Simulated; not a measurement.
Level of theory: DFT PBE, scalar-relativistic, plane waves, PAW. Settings: cutoff 420 eV, Γ-centred meshes spaced at most about 0.3 Å⁻¹, and about 0.25 Å⁻¹ or finer for metals (2π included), Gaussian smearing. No spin polarisation.

Temperature and zero-point effects are left out.

Two forms of SnO₃ were relaxed alike.

A.

```
CELL_PARAMETERS angstrom
4.46409 0.00000 0.00000
-2.23204 3.86601 0.00000
0.00000 0.00000 5.08619
ATOMIC_POSITIONS crystal
Sn 0.33333 0.66667 0.25000
Sn 0.66667 0.33333 0.75000
O 0.83003 0.66006 0.25000
O 0.16997 0.83003 0.75000
O 0.33994 0.16997 0.25000
O 0.16997 0.33994 0.75000
O 0.83003 0.16997 0.25000
O 0.66006 0.83003 0.75000
```

B.

```
CELL_PARAMETERS angstrom
4.21906 0.00000 0.00000
0.00000 4.21906 0.00000
0.00000 0.00000 4.21906
ATOMIC_POSITIONS crystal
Sn 0.50000 0.50000 0.50000
Sn 0.00000 0.00000 0.00000
O 0.50000 0.25000 0.00000
O 0.50000 0.75000 0.00000
O 0.25000 0.00000 0.50000
O 0.75000 0.00000 0.50000
O 0.00000 0.50000 0.25000
O 0.00000 0.50000 0.75000
```

Problem. Which is lower in energy, and by how much?

Solution. B is lower, by 299 meV/atom. A has space group P6_3/mmc (No. 194), 11.0 Å³/atom and a gap of 0.42 eV on its mesh; B has space group Pm-3n (No. 223), 9.4 Å³/atom and no gap. Counting O atoms around Sn (those within 1.25 times the shortest such distance or 1.15 times the sum of covalent radii), A has Sn 6 and B has Sn 12. In A, Sn has 6 O at 2.23 Å and 6 O at 2.84 Å; O is surrounded by 4 O at 2.19–2.28 Å, 2 Sn at 2.23 Å, 2 Sn at 2.84 Å and 4 O at 2.86 Å. In B, Sn is surrounded by 12 O at 2.36 Å; around O lie 2 O at 2.11 Å, 4 Sn at 2.36 Å and 8 O at 2.58 Å. Both come from invented guesses. The lowest form computed isn't among them: it has space group P6_3/mmc (No. 194), 11.6 Å³/atom and lies 194 meV/atom below the best shown.

No dispersion correction is applied, so the spacing and binding between layers, chains or molecules are poorly described (P6_3/mmc), and this can change margins and order among such cells. Kohn–Sham gaps at this level usually fall short of measured ones. Cells relaxed within their symmetry can be saddle points. Some structure types and database cells were kept out of the candidates from the start, so a known form may be missing.

Form B's advantage of 299 meV/atom separates two unfavourable packings; it does not identify a plausible tin oxide. Tin has only four valence electrons to give, so three oxide ions per Sn would leave holes in the O 2p shell unless oxygen atoms pair up. Neither cell offers that escape: even the 2.11 Å O–O contact in B is far too long for a peroxide bond. B's missing gap fits a partly emptied O 2p band, while A's gap shows that band splitting can separate filled from empty states without making the structure favourable.

B probably wins because each oxygen has four equivalent Sn neighbours and fewer close oxygen neighbours, whereas A concentrates its shorter Sn–O contacts on two Sn per oxygen. Even so, the Sn–O distances in both are long for Sn(IV). Density alone cannot explain the ordering, since the lowest form computed is more open than either. The comparison leaves open whether any of these forms would survive decomposition into SnO₂ and oxygen.
